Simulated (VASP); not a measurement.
Here is a VASP 6.6.1 calculation.

File INCAR:

```
ALGO = Normal ; EDIFF = 1E-6
ENCUT = 520 ; GGA = PE
ISIF = 2 ; ISMEAR = 0
ISPIN = 2 ; LASPH = T
LCHARG = F ; LMAXMIX = 4
LORBIT = 11 ; LREAL = F
LWAVE = F ; MAGMOM = 1 1 1 1
NBANDS = 40 ; NELM = 150
PREC = Accurate ; SIGMA = 0.1371
```

File KPOINTS:

```
k-points
0
Gamma
  6 6 6
```

The input POSCAR:

```
NbRh
1.0
    2.8287483100      2.8287483100      0.0000000000
    0.0000000000      2.8287483100      3.6992912300
    2.8287483100      0.0000000000      3.6992912300
Rh Nb
2 2
Direct
    0.0000000000      0.0000000000      0.0000000000
    0.5000000000      0.5000000000      0.5000000000
    0.2500000000      0.2500000000      0.2500000000
    0.7500000000      0.7500000000      0.7500000000
```

Potentials or basis: VASP PAW PBE potentials, release 64 (Rh_pv, Nb_sv).

Run with:

```console
$ cat potpaw_PBE.64/Rh_pv/POTCAR potpaw_PBE.64/Nb_sv/POTCAR > POTCAR
$ mpirun -np 1 vasp_std > vasp.out
```

(1) What does it give for the band gap on the k mesh?

(2) Predict the net moment.

(3) Predict the pressure.

Results:

(1) none (metal or under the smearing width).

(2) 0.00 μB per cell.

(3) 18.3 GPa.

Caveat: so large a pressure means that the cell lies far from this level's equilibrium, or that cutoff or potentials fall short.

Cost: the PBE single point behind this (4 atoms in its input) took 2.8 min (wall time) on one MPI rank of Intel Xeon Platinum 8488C (Sapphire Rapids). The host was shared, so the time is rough.
